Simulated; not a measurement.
## Thermal properties of CoTe2 from its phonons

Computed with an electronic-structure code, DFT PBE, scalar-relativistic, plane waves, PAW. Plane waves to 420 eV; Γ-centred k mesh 12×12×6; Gaussian smearing of 0.10 eV. No spin polarisation. Phonons by linear response, acoustic sum rule imposed.

Relaxed structure:
```
CELL_PARAMETERS angstrom
3.78028 0.00000 0.00000
-1.89014 3.27381 0.00000
0.00000 0.00000 5.63624
ATOMIC_POSITIONS crystal
Co 0.00000 0.00000 0.00000
Te 0.33333 0.66667 0.23514
Te 0.66667 0.33333 0.76486
```

The cell was found from a structure generator's guess, not taken from experiment. In a metal, frequencies and elastic constants depend on the k mesh and the smearing, soft modes and shear constants most. Some empty bands missed the eigensolver's threshold. Spin–orbit coupling is left out, which matters for heavy elements. The q mesh is coarse, so values between its points are rough. No dispersion correction is applied, so modes and constants that involve weak contacts between layers, chains or molecules come out too soft.

Force constants from linear response on a 2×2×1 q mesh, interpolated to a fine mesh.

Phonon density of states, in bins of 5 cm⁻¹:
```csv
bin centre (cm⁻¹),share of modes (%)
2.5,0.0
7.5,0.1
12.5,0.2
17.5,0.3
22.5,0.4
27.5,0.5
32.5,0.6
37.5,0.7
42.5,0.8
47.5,1.0
52.5,1.1
57.5,1.3
62.5,1.6
67.5,2.0
72.5,2.9
77.5,4.8
82.5,3.1
87.5,3.2
92.5,3.1
97.5,1.9
102.5,3.0
107.5,10.4
112.5,5.8
117.5,6.3
122.5,0.3
127.5,1.2
132.5,6.7
137.5,3.0
142.5,0.2
147.5,0.0
152.5,0.0
157.5,0.0
162.5,0.0
167.5,0.0
172.5,0.0
177.5,0.0
182.5,0.0
187.5,0.0
192.5,0.0
197.5,8.3
202.5,2.8
207.5,2.3
212.5,7.7
217.5,2.9
222.5,2.3
227.5,5.2
232.5,1.8
```

(1) Give the zero-point energy per atom.

(2) How large are the vibrational entropy and heat capacity at 300 K?

(3) Tabulate them against temperature.

Answers

(1) 25.2 meV.

(2) S = 4.69 k_B and C_V = 2.88 k_B per atom, 96 % of the Dulong–Petit value.

(3)
```csv
T (K),F_vib (meV/atom),S (k_B/atom),C_V (k_B/atom)
100,19.0,1.81,2.17
200,-4.7,3.54,2.74
300,-40.5,4.69,2.88
400,-84.6,5.52,2.93
500,-135.1,6.18,2.95
600,-190.8,6.72,2.97
700,-250.7,7.18,2.97
800,-314.3,7.57,2.98
900,-381.1,7.93,2.98
1000,-450.8,8.24,2.99
```

Cost: the PBE phonon run behind this took 5.4 min (wall time) on 3 threads of Arm Neoverse N1, with a peak memory of 1.6 GiB. The command was `dft run input.yaml --threads 3 --pin off --max-ram 7680MiB --backend cpu --events-out ev --progress --plain --runs-dir out`. The host was shared, so the time is rough. The program was a development build.
